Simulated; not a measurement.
# BaThO3 (perovskite): zero-pressure volume and bulk modulus with RPBE + D4, part 2 of 2

What volume and stiffness does RPBE + D4 give for BaThO3 (perovskite)?

DFT RPBE + D4, scalar-relativistic, plane waves, PAW. Earlier steps stand in the parts before.

## 6. Volume × 1.02 of the new zero

The input, input.yaml:

```yaml
crystal:
  lattice:
    - [4.6153918532, 0.0, 0.0]
    - [0.0, 4.6153918532, 0.0]
    - [0.0, 0.0, 4.6153918532]
  atoms:
    - { symbol: Ba, position: [0.0, 0.0, 0.0] }
    - { symbol: Th, position: [0.5, 0.5, 0.5] }
    - { symbol: O, position: [0.0, 0.5, 0.5] }
    - { symbol: O, position: [0.5, 0.5, 0.0] }
    - { symbol: O, position: [0.5, 0.0, 0.5] }
basis:
  ecutwfc: 420
  ecutrho_ratio: 4
kpoints:
  mp_grid: { grid: [6, 6, 6] }
hamiltonian:
  xc: rpbe
  dispersion: d4
scf:
  occupations: { method: gaussian, width: 0.05 }
output:
  forces: true
  stress: true
  eigenvalues: true
```

Command:

```
> dft run input.yaml --threads 8 --pin off --max-ram 12288MiB --backend cpu --events-out ev --progress --plain --runs-dir out
```

Log:

```text
Warning: RAYON_NUM_THREADS=8 ignored (pool sized by the plan → 8); use --threads N
Engine: dft, aarch64-unknown-linux-gnu
Pseudopotentials: kind: paw
Pseudopotential: Ba, paw, valence charge 10, recommended cutoff 420 eV (normal), Ba.paw
Pseudopotential: Th, paw, valence charge 12, recommended cutoff 420 eV (normal), Th.paw
Pseudopotential: O, paw, valence charge 6, recommended cutoff 420 eV (normal), O.paw
Functional definition: RPBE
  parameter kappa = 0.804
  parameter beta = 0.06672455060314922
  exchange = rpbe_x(kappa = kappa, mu = beta*pi^2/3)
  correlation = pbe_c(beta = beta)
Crystal: 5 atoms, lattice volume = 98.316 Å³
Basis set: ecut = 420 eV, 1935 PW (Γ), exchange–correlation on 64×64×64 points (8 copies of the dense FFT grid, shifted against one another)
Bands: 25, of which v1, the nominal top of the filled ones, is band 20 counted from 1 (19 counted from 0)
Symmetry: 48 space group operations
Space group: Pm-3m (ITA 221), of the structure as read, at distance tolerance 4.6e-5 Å
k-points: 20 of 216
Non-local potential: Ba, projectors of the file, l = 0: 3, l = 1: 2, l = 2: 2, l = 3: 2
Non-local potential: Th, projectors of the file, l = 0: 3, l = 1: 2, l = 2: 2, l = 3: 3
Non-local potential: O, projectors of the file, l = 0: 2, l = 1: 2, l = 2: 1
PAW form: soft (Blöchl's): semilocal exchange-correlation on the pseudo side does not see the compensation charge
PAW frozen core: Ba, regenerated for the run's functional, and the local potential with it (the file was generated under x = pbe(κ = 0.804, μ = 0.2195149727645171), c = pbe(β = 0.06672455060314922))
PAW frozen core: Th, regenerated for the run's functional, and the local potential with it (the file was generated under x = pbe(κ = 0.804, μ = 0.2195149727645171), c = pbe(β = 0.06672455060314922))
PAW frozen core: O, regenerated for the run's functional, and the local potential with it (the file was generated under x = pbe(κ = 0.804, μ = 0.2195149727645171), c = pbe(β = 0.06672455060314922))
PAW one-centre angular grid: Ba, 194 points (default); XC on 64 Gauss nodes
PAW one-centre angular grid: Th, 590 points (default); XC on 64 Gauss nodes
PAW one-centre angular grid: O, 110 points (default); XC on 64 Gauss nodes
Initial density: superposition of atomic densities (neutral atoms: chi_scale 0, normalization atom), corrected by the library's trained network
Initial wavefunctions: pseudopotential atomic-orbital guess
Functional: x = rpbe, c = pbe(β = 0.06672455060314922)
SCF iter   1: F=—  HF=-20929.550249 eV  |F-HF|=—  |Δ(HF+E_count)|=         —  Δρ=3.24e-3  dr2=9.22e-3  ethr=1.77e-3  ⟨swp⟩=7.2  Hψ=2754  notcnv=0
preconditioner: auto → Resta (q_TF=auto, 2.349 Å⁻¹)  ε∞=4.1  [insulator: Δε(μ)=3.386 eV  Ē_g=12.820 eV  σ=0.050 eV  W_gap=1.00  n_scr=18 (ndim 8)  ℏωp=22.5 eV  f_vac=0.004  D(μ)=0.00/eV (n_scr^D=0)  ε∞_Penn≈4.1]
SCF iter   2: F=—  HF=-20929.552637 eV  |F-HF|=—  |Δ(HF+E_count)|=   2.39e-3  Δρ=2.30e-3  dr2=2.80e-3  ethr=2.31e-5  ⟨swp⟩=2.2  Hψ=985  notcnv=0  defer=3
SCF iter   3: F=—  HF=-20929.553024 eV  |F-HF|=—  |Δ(HF+E_count)|=   3.87e-4  Δρ=9.94e-4  dr2=1.06e-3  ethr=7.01e-6  ⟨swp⟩=2.0  Hψ=675  notcnv=0  defer=6
SCF iter   4: F=—  HF=-20929.553424 eV  |F-HF|=—  |Δ(HF+E_count)|=   4.00e-4  Δρ=4.32e-4  dr2=2.06e-4  ethr=2.66e-6  ⟨swp⟩=2.7  Hψ=886  notcnv=0  defer=6
SCF iter   5: F=—  HF=-20929.553476 eV  |F-HF|=—  |Δ(HF+E_count)|=   5.18e-5  Δρ=9.94e-5  dr2=1.21e-5  ethr=5.15e-7  ⟨swp⟩=2.0  Hψ=660  notcnv=0  defer=6
SCF iter   6: F=—  HF=-20929.553153 eV  |F-HF|=—  |Δ(HF+E_count)|=   3.24e-4  Δρ=2.41e-5  dr2=1.10e-6  ethr=3.02e-8  ⟨swp⟩=2.0  Hψ=848  notcnv=0  defer=6
SCF iter   7: F=—  HF=-20929.553153 eV  |F-HF|=—  |Δ(HF+E_count)|=   9.82e-7  Δρ=1.66e-5  dr2=3.24e-7  ethr=2.75e-9  ⟨swp⟩=2.0  Hψ=741  notcnv=0  defer=6
SCF iter   8: F=-20929.553153 eV  HF=-20929.553153 eV  |F-HF|=2.37e-8  |Δ(HF+E_count)|=   2.59e-8  Δρ=4.71e-6  dr2=3.02e-8  ethr=2.50e-10  ⟨swp⟩=10.4  Hψ=2585  notcnv=0
SCF 1 converged in 8 iterations: F = -20929.553153 eV  dr2 = 3.02e-8
SCF converged after 8 iterations
Free energy (F): -20929.553153 eV
Harris-Foulkes:  -20929.553153 eV  (|F-HF|=2.37e-8)
Internal energy: -20929.553153 eV  (E = F + TS)
E sigma→0 (E₀):  -20929.553153 eV
Fermi energy:    10.627324 eV
--- Per-component energies (eV) ---
  E_band       = -56.741777
  E_kinetic    = 923.897850
  E_local      = -1845.770481  (includes V_loc(G=0)·N_el)
  E_nonlocal   = 356.257243
  E_hartree    = 647.181064
  E_xc         = -783.680934
  E_vxc        = -599.687193  (∫ρ·V_xc dr)
  E_paw        = -17778.929504  (= ΣΔE_a)
  E_vpaw       = -185.801949  (= ΣTr[D̂ρ^β])
  E_aug_tail   = 0.007203  (compensation charges beyond the density's cutoff)
  E_ewald      = -2446.278801
  E_disp       = -2.086285  (pairwise vdW)
  E_core_change = -0.150509  (= ΣΔE_core)
  E_smearing   = -0.000000  (= −TS)
  E_closure    = -0.000000  (closes the sum)
  Σ components = -20929.553153   (vs F -20929.553153, Δ=0.00e0)
--- Forces (eV/Å), atoms counted from 1 ---
  atom   1  Ba    -0.00000000    -0.00000000    -0.00000000
  atom   2  Th     0.00000000    -0.00000000    -0.00000000
  atom   3  O      0.00000000     0.00000000     0.00000000
  atom   4  O      0.00000000    -0.00000000     0.00000000
  atom   5  O      0.00000000    -0.00000000     0.00000000
  max |Σ_I F_I| component: 5.08e-29 eV/Å
--- Stress (GPa, compression-positive) ---
       -2.127315       0.000000       0.000000
       -0.000000      -2.127315       0.000000
       -0.000000      -0.000000      -2.127315
  P = ⅓ Tr σ = -2.1273 GPa (-21.273 kbar)
--- Band table (eV; the first three rows and the last of 20) ---
  k-point 0: bands = ["-27.2987", "-18.2235", "-7.3265", "-7.3265", "-7.1984", "-5.9860", "-5.9860", "-5.9860", "-3.2701", "-3.2701", "-3.2701", "7.4178", "7.4178", "7.4178", "7.4239", "7.4239", "7.4239", "8.9297", "8.9297", "8.9297", "12.3241", "12.4259", "12.4259", "12.8001", "12.8001"]
  k-point 1: bands = ["-27.2961", "-18.2215", "-7.9972", "-7.3244", "-7.2608", "-5.9736", "-5.9736", "-4.9933", "-3.2757", "-3.2757", "-3.2559", "7.2078", "7.3053", "7.3194", "7.3194", "7.3664", "7.3664", "8.2890", "8.8855", "8.8855", "12.6795", "12.7138", "12.8668", "12.9061", "13.1548"]
  k-point 2: bands = ["-27.2909", "-18.2174", "-8.7064", "-7.3202", "-7.3084", "-5.9486", "-5.9486", "-3.6393", "-3.2871", "-3.2871", "-3.2087", "6.4991", "7.1020", "7.1528", "7.1528", "7.2384", "7.2384", "7.3286", "8.8116", "8.8116", "13.1923", "13.2632", "13.3203", "13.9604", "13.9604"]
  k-point 19: bands = ["-27.2679", "-18.1964", "-8.9465", "-8.9465", "-8.9465", "-3.4684", "-3.4684", "-3.4684", "-2.8642", "-2.8642", "-2.8642", "5.6605", "5.6605", "6.1995", "6.1995", "6.1995", "6.4054", "8.3192", "8.3192", "8.3192", "13.0601", "13.0601", "13.0601", "13.8584", "14.5008"]
```

It took 0.82 s on 8 threads of Arm Neoverse V1, shared host; peak memory 0.51 GiB.

Read off: volume 19.663 Å³/atom, pressure -2.13 GPa, mesh gap 3.39 eV.

## 7. Volume × 0.96 of the new zero

Changes to input.yaml since step 6:

```diff
@@ -2,5 +2,5 @@
   lattice:
-    - [4.6153918532, 0.0, 0.0]
-    - [0.0, 4.6153918532, 0.0]
-    - [0.0, 0.0, 4.6153918532]
+    - [4.5230591394, 0.0, 0.0]
+    - [0.0, 4.5230591394, 0.0]
+    - [0.0, 0.0, 4.5230591394]
   atoms:
```

Command:

```
> dft run input.yaml --threads 8 --pin off --max-ram 12288MiB --backend cpu --events-out ev --progress --plain --runs-dir out
```

Log, shortened:

```text
Warning: RAYON_NUM_THREADS=8 ignored (pool sized by the plan → 8); use --threads N
[...]
Pseudopotentials: kind: paw
Pseudopotential: Ba, paw, valence charge 10, recommended cutoff 420 eV (normal), Ba.paw
Pseudopotential: Th, paw, valence charge 12, recommended cutoff 420 eV (normal), Th.paw
Pseudopotential: O, paw, valence charge 6, recommended cutoff 420 eV (normal), O.paw
Functional definition: RPBE
[...]
Crystal: 5 atoms, lattice volume = 92.533 Å³
Basis set: ecut = 420 eV, 1839 PW (Γ), exchange–correlation on 64×64×64 points (8 copies of the dense FFT grid, shifted against one another)
Bands: 25, of which v1, the nominal top of the filled ones, is band 20 counted from 1 (19 counted from 0)
Symmetry: 48 space group operations
Space group: Pm-3m (ITA 221), of the structure as read, at distance tolerance 4.5e-5 Å
k-points: 20 of 216
[...]
SCF iter   1: F=—  HF=-20929.507137 eV  |F-HF|=—  |Δ(HF+E_count)|=         —  Δρ=3.28e-3  dr2=8.14e-3  ethr=1.77e-3  ⟨swp⟩=7.0  Hψ=2767  notcnv=0
[...]
SCF iter   8: F=-20929.510019 eV  HF=-20929.510019 eV  |F-HF|=1.22e-8  |Δ(HF+E_count)|=   1.93e-8  Δρ=3.60e-6  dr2=1.59e-8  ethr=2.50e-10  ⟨swp⟩=10.1  Hψ=2506  notcnv=0
[...]
SCF converged after 8 iterations
Free energy (F): -20929.510019 eV
[...]
E sigma→0 (E₀):  -20929.510019 eV
Fermi energy:    11.576511 eV
[...]
--- Forces (eV/Å), atoms counted from 1 ---
  atom   1  Ba    -0.00000000     0.00000000    -0.00000000
  atom   2  Th     0.00000000    -0.00000000    -0.00000000
  atom   3  O      0.00000000     0.00000000     0.00000000
  atom   4  O      0.00000000     0.00000000     0.00000000
  atom   5  O     -0.00000000    -0.00000000    -0.00000000
[...]
--- Stress (GPa, compression-positive) ---
        4.858356      -0.000000       0.000000
        0.000000       4.858356       0.000000
       -0.000000       0.000000       4.858356
  P = ⅓ Tr σ = 4.8584 GPa (48.584 kbar)
--- Band table (eV; the first three rows and the last of 20) ---
[... band rows left out ...]
[...]
```

It took 0.81 s on 8 threads of Arm Neoverse V1, shared host; peak memory 0.5 GiB.

This gives: volume 18.507 Å³/atom, pressure 4.86 GPa, mesh gap 3.24 eV.

## 8. Volume × 1.04 of the new zero

Changes to input.yaml since step 7:

```diff
@@ -2,5 +2,5 @@
   lattice:
-    - [4.5230591394, 0.0, 0.0]
-    - [0.0, 4.5230591394, 0.0]
-    - [0.0, 0.0, 4.5230591394]
+    - [4.64536277, 0.0, 0.0]
+    - [0.0, 4.64536277, 0.0]
+    - [0.0, 0.0, 4.64536277]
   atoms:
```

Command:

```
> dft run input.yaml --threads 8 --pin off --max-ram 12288MiB --backend cpu --events-out ev --progress --plain --runs-dir out
```

Log:

```text
Warning: RAYON_NUM_THREADS=8 ignored (pool sized by the plan → 8); use --threads N
Engine: dft, aarch64-unknown-linux-gnu
Pseudopotentials: kind: paw
Pseudopotential: Ba, paw, valence charge 10, recommended cutoff 420 eV (normal), Ba.paw
Pseudopotential: Th, paw, valence charge 12, recommended cutoff 420 eV (normal), Th.paw
Pseudopotential: O, paw, valence charge 6, recommended cutoff 420 eV (normal), O.paw
Functional definition: RPBE
  parameter kappa = 0.804
  parameter beta = 0.06672455060314922
  exchange = rpbe_x(kappa = kappa, mu = beta*pi^2/3)
  correlation = pbe_c(beta = beta)
Crystal: 5 atoms, lattice volume = 100.244 Å³
Basis set: ecut = 420 eV, 1935 PW (Γ), exchange–correlation on 64×64×64 points (8 copies of the dense FFT grid, shifted against one another)
Bands: 25, of which v1, the nominal top of the filled ones, is band 20 counted from 1 (19 counted from 0)
Symmetry: 48 space group operations
Space group: Pm-3m (ITA 221), of the structure as read, at distance tolerance 4.6e-5 Å
k-points: 20 of 216
Non-local potential: Ba, projectors of the file, l = 0: 3, l = 1: 2, l = 2: 2, l = 3: 2
Non-local potential: Th, projectors of the file, l = 0: 3, l = 1: 2, l = 2: 2, l = 3: 3
Non-local potential: O, projectors of the file, l = 0: 2, l = 1: 2, l = 2: 1
PAW form: soft (Blöchl's): semilocal exchange-correlation on the pseudo side does not see the compensation charge
PAW frozen core: Ba, regenerated for the run's functional, and the local potential with it (the file was generated under x = pbe(κ = 0.804, μ = 0.2195149727645171), c = pbe(β = 0.06672455060314922))
PAW frozen core: Th, regenerated for the run's functional, and the local potential with it (the file was generated under x = pbe(κ = 0.804, μ = 0.2195149727645171), c = pbe(β = 0.06672455060314922))
PAW frozen core: O, regenerated for the run's functional, and the local potential with it (the file was generated under x = pbe(κ = 0.804, μ = 0.2195149727645171), c = pbe(β = 0.06672455060314922))
PAW one-centre angular grid: Ba, 194 points (default); XC on 64 Gauss nodes
PAW one-centre angular grid: Th, 590 points (default); XC on 64 Gauss nodes
PAW one-centre angular grid: O, 110 points (default); XC on 64 Gauss nodes
Initial density: superposition of atomic densities (neutral atoms: chi_scale 0, normalization atom), corrected by the library's trained network
Initial wavefunctions: pseudopotential atomic-orbital guess
Functional: x = rpbe, c = pbe(β = 0.06672455060314922)
SCF iter   1: F=—  HF=-20929.513027 eV  |F-HF|=—  |Δ(HF+E_count)|=         —  Δρ=3.26e-3  dr2=1.00e-2  ethr=1.77e-3  ⟨swp⟩=7.3  Hψ=2757  notcnv=0
preconditioner: auto → Resta (q_TF=auto, 2.341 Å⁻¹)  ε∞=4.0  [insulator: Δε(μ)=3.376 eV  Ē_g=12.758 eV  σ=0.050 eV  W_gap=1.00  n_scr=18 (ndim 8)  ℏωp=22.3 eV  f_vac=0.004  D(μ)=0.00/eV (n_scr^D=0)  ε∞_Penn≈4.0]
SCF iter   2: F=—  HF=-20929.515483 eV  |F-HF|=—  |Δ(HF+E_count)|=   2.46e-3  Δρ=2.37e-3  dr2=3.10e-3  ethr=2.50e-5  ⟨swp⟩=2.0  Hψ=923  notcnv=0  defer=3
SCF iter   3: F=—  HF=-20929.515771 eV  |F-HF|=—  |Δ(HF+E_count)|=   2.88e-4  Δρ=9.90e-4  dr2=1.07e-3  ethr=7.75e-6  ⟨swp⟩=2.0  Hψ=668  notcnv=0
automatic band count: iteration 3 solves 24 bands in place of 25: the levels show a gap, and the empty bands left out lie too high to hold charge; the band table lists the bands solved (type scf.n_extra_bands for more)
SCF iter   4: F=—  HF=-20929.516214 eV  |F-HF|=—  |Δ(HF+E_count)|=   4.43e-4  Δρ=4.44e-4  dr2=2.22e-4  ethr=2.67e-6  ⟨swp⟩=2.5  Hψ=837  notcnv=0
SCF iter   5: F=—  HF=-20929.516267 eV  |F-HF|=—  |Δ(HF+E_count)|=   5.33e-5  Δρ=1.04e-4  dr2=1.39e-5  ethr=5.55e-7  ⟨swp⟩=2.0  Hψ=660  notcnv=0
SCF iter   6: F=—  HF=-20929.515973 eV  |F-HF|=—  |Δ(HF+E_count)|=   2.95e-4  Δρ=2.65e-5  dr2=1.36e-6  ethr=3.47e-8  ⟨swp⟩=2.0  Hψ=842  notcnv=0
SCF iter   7: F=—  HF=-20929.515974 eV  |F-HF|=—  |Δ(HF+E_count)|=   1.12e-6  Δρ=1.80e-5  dr2=3.96e-7  ethr=3.40e-9  ⟨swp⟩=2.1  Hψ=768  notcnv=0
SCF iter   8: F=-20929.515974 eV  HF=-20929.515974 eV  |F-HF|=2.64e-8  |Δ(HF+E_count)|=   3.16e-8  Δρ=4.88e-6  dr2=3.40e-8  ethr=2.50e-10  ⟨swp⟩=5.2  Hψ=2407  notcnv=0
SCF 1 converged in 8 iterations: F = -20929.515974 eV  dr2 = 3.40e-8
SCF converged after 8 iterations
Free energy (F): -20929.515974 eV
Harris-Foulkes:  -20929.515974 eV  (|F-HF|=2.64e-8)
Internal energy: -20929.515974 eV  (E = F + TS)
E sigma→0 (E₀):  -20929.515974 eV
Fermi energy:    10.313483 eV
--- Per-component energies (eV) ---
  E_band       = -66.445469
  E_kinetic    = 921.809044
  E_local      = -1865.783262  (includes V_loc(G=0)·N_el)
  E_nonlocal   = 355.917557
  E_hartree    = 653.018051
  E_xc         = -783.104099
  E_vxc        = -598.879138  (∫ρ·V_xc dr)
  E_paw        = -17778.683729  (= ΣΔE_a)
  E_vpaw       = -185.545883  (= ΣTr[D̂ρ^β])
  E_aug_tail   = 0.007213  (compensation charges beyond the density's cutoff)
  E_ewald      = -2430.495918
  E_disp       = -2.050322  (pairwise vdW)
  E_core_change = -0.150509  (= ΣΔE_core)
  E_smearing   = -0.000000  (= −TS)
  E_closure    = 0.000000  (closes the sum)
  Σ components = -20929.515974   (vs F -20929.515974, Δ=0.00e0)
--- Forces (eV/Å), atoms counted from 1 ---
  atom   1  Ba    -0.00000000    -0.00000000     0.00000000
  atom   2  Th     0.00000000    -0.00000000     0.00000000
  atom   3  O      0.00000000     0.00000000     0.00000000
  atom   4  O      0.00000000    -0.00000000    -0.00000000
  atom   5  O      0.00000000    -0.00000000    -0.00000000
  max |Σ_I F_I| component: 4.30e-29 eV/Å
--- Stress (GPa, compression-positive) ---
       -4.021557      -0.000000       0.000000
       -0.000000      -4.021557       0.000000
        0.000000       0.000000      -4.021557
  P = ⅓ Tr σ = -4.0216 GPa (-40.216 kbar)
--- Band table (eV; the first three rows and the last of 20) ---
  k-point 0: bands = ["-27.6539", "-18.5093", "-7.5006", "-7.5006", "-7.3951", "-6.2706", "-6.2706", "-6.2706", "-3.5567", "-3.5567", "-3.5567", "7.2317", "7.2317", "7.2317", "7.2364", "7.2364", "7.2364", "8.6210", "8.6210", "8.6210", "12.0051", "12.1852", "12.1852", "12.5420"]
  k-point 1: bands = ["-27.6516", "-18.5075", "-8.1757", "-7.4987", "-7.4492", "-6.2595", "-6.2595", "-5.2931", "-3.5614", "-3.5614", "-3.5446", "7.0176", "7.1271", "7.1386", "7.1386", "7.1770", "7.1770", "7.9997", "8.5802", "8.5802", "12.4039", "12.4651", "12.5676", "12.6450"]
  k-point 2: bands = ["-27.6470", "-18.5037", "-8.8712", "-7.4947", "-7.4928", "-6.2370", "-6.2370", "-3.9794", "-3.5711", "-3.5711", "-3.5107", "6.2940", "6.9302", "6.9725", "6.9725", "7.0557", "7.0557", "7.1079", "8.5125", "8.5125", "12.9212", "12.9838", "13.0547", "13.6599"]
  k-point 19: bands = ["-27.6266", "-18.4848", "-9.1056", "-9.1056", "-9.1056", "-3.7377", "-3.7377", "-3.7377", "-3.2598", "-3.2598", "-3.2598", "5.4880", "5.4880", "6.0218", "6.0218", "6.0218", "6.1715", "8.1133", "8.1133", "8.1133", "12.7854", "12.7854", "12.7854", "13.5330"]
```

It took 0.85 s on 8 threads of Arm Neoverse V1, shared host; peak memory 0.51 GiB.

Result: volume 20.049 Å³/atom, pressure -4.02 GPa, gap on the mesh 3.38 eV.

## 9. Energy and pressure against volume

Energies have the smearing extrapolated to zero and count from the lowest point.

| volume (Å³/atom) | energy (meV/atom) | pressure (GPa) |
| --- | --- | --- |
| 18.507 | 11.20 | 4.86 |
| 18.892 | 2.66 | 2.29 |
| 19.278 | 0.00 | -0.03 |
| 19.663 | 2.58 | -2.13 |
| 20.049 | 10.01 | -4.02 |

volume (Å³/atom), energy (meV/atom) and a bar:
```
    18.51       11.2 ##############################
    18.89        2.7 #######
    19.28        0.0 
    19.66        2.6 #######
    20.05       10.0 ###########################
```

## 10. Summary of results

The summary covers parts 1 to 2.

| quantity | value |
| --- | --- |
| V0 | 19.274 Å³/atom |
| B0 | 110 GPa |
| gap on the mesh | 3.40 eV |
| dispersion energy | -425 meV/atom |
| time in all | 5.7 s |

**Reading.** RPBE + D4 puts the minimum at 19.27 Å³/atom, +7.2 % from the cell given, which stood at 9.7 GPa under PBE, with a bulk modulus of 110 GPa. The PAW datasets were made for PBE. Spin–orbit coupling is left out, though the cell holds Th; in elements this heavy it can shift levels and gaps by tenths of an eV.
